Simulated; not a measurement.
Polymorphs of Al₃BSb₄

All numbers below come from DFT PBE, scalar-relativistic, plane waves, PAW. All cells share a 420 eV cutoff and Γ-centred k meshes spaced at most about 0.3 Å⁻¹ (about 0.25 or finer for metals, 2π included). No spin polarisation.

The zero of energy is the elements' standard structures at the same level; no fitted shifts are applied.

All energies are static (0 K, no zero-point motion). Larger cells and other orderings weren't all tried, so the list isn't exhaustive. Spin–orbit coupling, which can matter for Sb, is left out. Kohn–Sham gaps at this level usually fall short of measured ones. The missing spin–orbit coupling can work the other way here.

Invented guesses were relaxed alike, and ends that match in structure were merged. ΔE counts from the first row. Coordination counts Sb atoms around Al and B (those within 1.25 times the shortest such distance or 1.15 times the sum of covalent radii; a plus sign parts nearer from farther groups). The ends were matched against large subsets of the Crystallography Open Database and the Materials Project, so a missing match doesn't prove that a structure is unreported.

```json
{"#": "1", "reached from": "Al and B ordered on zinc blende sites", "type and space group": "I-42m (No. 121)", "atoms": "8", "Å³/atom": "26.8", "coordination": "Al 4, B 4", "ΔE (meV/atom)": "0", "gap on mesh (eV)": "0.69", "in databases": "no match"}
{"#": "2", "reached from": "Al and B ordered on zinc blende sites", "type and space group": "P-43m (No. 215)", "atoms": "8", "Å³/atom": "27.0", "coordination": "Al 4, B 4", "ΔE (meV/atom)": "37", "gap on mesh (eV)": "0.00", "in databases": "no match"}
{"#": "3", "reached from": "Al and B ordered on zinc blende sites", "type and space group": "P-4m2 (No. 115)", "atoms": "8", "Å³/atom": "27.0", "coordination": "Al 4, B 4", "ΔE (meV/atom)": "51", "gap on mesh (eV)": "0.19", "in databases": "no match"}
{"#": "4", "reached from": "Al and B ordered on wurtzite sites", "type and space group": "P3m1 (No. 156)", "atoms": "8", "Å³/atom": "27.2", "coordination": "Al 4, B 1+3", "ΔE (meV/atom)": "74", "gap on mesh (eV)": "0.00", "in databases": "no match"}
```

The lowest: Space group I-42m (No. 121), tetragonal, a = 6.003 Å, c = 11.910 Å. Al on a site of symmetry -4 has 4 Sb at 2.67 Å; Al on a site of symmetry -42m is surrounded by 4 Sb at 2.73 Å; around B lie 4 Sb at 2.33 Å; Sb has 1 B at 2.33 Å and 3 Al at 2.67–2.73 Å. Its energy over the elements is +0.036 eV/atom. The separate elements lie lower, so it is unstable against them. An observed structure of this formula, if there is one, may be missing.

```yaml
crystal:
  lattice:
    - [-3.00129, 3.00129, 5.95505]
    - [3.00129, -3.00129, 5.95505]
    - [3.00129, 3.00129, -5.95505]
  atoms:
    - { symbol: Al, position: [0.25000, 0.75000, 0.50000] }
    - { symbol: Al, position: [0.50000, 0.50000, 0.00000] }
    - { symbol: Al, position: [0.75000, 0.25000, 0.50000] }
    - { symbol: B, position: [0.00000, 0.00000, 0.00000] }
    - { symbol: Sb, position: [0.10659, 0.10659, 0.44372] }
    - { symbol: Sb, position: [0.33713, 0.89341, 0.00000] }
    - { symbol: Sb, position: [0.66287, 0.66287, 0.55628] }
    - { symbol: Sb, position: [0.89341, 0.33713, 0.00000] }
```

The second: Space group P-43m (No. 215), cubic, a = 5.997 Å. Al has 4 Sb at 2.68 Å; around B lie 4 Sb at 2.38 Å; around Sb lie 1 B at 2.38 Å and 3 Al at 2.68 Å. Counting Sb atoms around Al and B, the first and the second both have Al 4, B 4. Shaken at random and relaxed again, row 3 came back. Cells without such a test can be saddle points. Some types were kept out of the candidates beforehand, so the set may lack a known form.
